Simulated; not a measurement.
**Two states of VClO**

```
CELL_PARAMETERS angstrom
7.74554 0.00000 0.00000
-0.06032 -3.52488 0.00000
0.00000 0.00000 18.91780
ATOMIC_POSITIONS crystal
V 0.07826 0.51460 0.44931
V 0.94293 0.00785 0.54665
O 0.94622 0.00867 0.45261
O 0.06529 0.49283 0.54522
Cl 0.31721 0.99202 0.45061
Cl 0.71455 0.47386 0.55069
```

Single point with PBE, with U_eff = 5.72 eV on V d (all-electron-ortho-atomic projectors), dipole correction along c. Cutoff 420 eV, PAW datasets, 3×5×1 (shifted by 0, 0.5, 0 steps) k mesh, gaussian filling (width 0.0122 eV).

State A: V1 up, V2 up (collinear spin). State B: V1 up, V2 down (collinear spin).

Problem. Which state is lower, and how do they differ?

Solution. State A is lower by 2.5 meV an atom at zero smearing.

| state | free energy (meV/atom) | largest moment in a small sphere (μB) | net moment (μB/cell) | gap on mesh (eV) | pressure (GPa) | largest force (eV/Å) |
| --- | --- | --- | --- | --- | --- | --- |
| A | 0.0 | 1.50 | 4.00 | 2.64 | 0.8 | 3.50 |
| B | 2.5 | 1.43 | 0.00 | 2.76 | 0.8 | 3.35 |

Origin: a slab in vacuum, so it need not be a known compound. Caveats: the exchange-correlation potential is rough where the density is thin; an odd or shifted mesh can miss the band edges, so this level's true gap may be smaller; atoms or cell far from equilibrium; stress is the mean over slab and vacuum.

Cost: of two timed runs behind this (inputs of 6 atoms), the shorter took 2.8 min of wall time and the longer 3.5 min, on one thread (processor not recorded). The program was a development build.
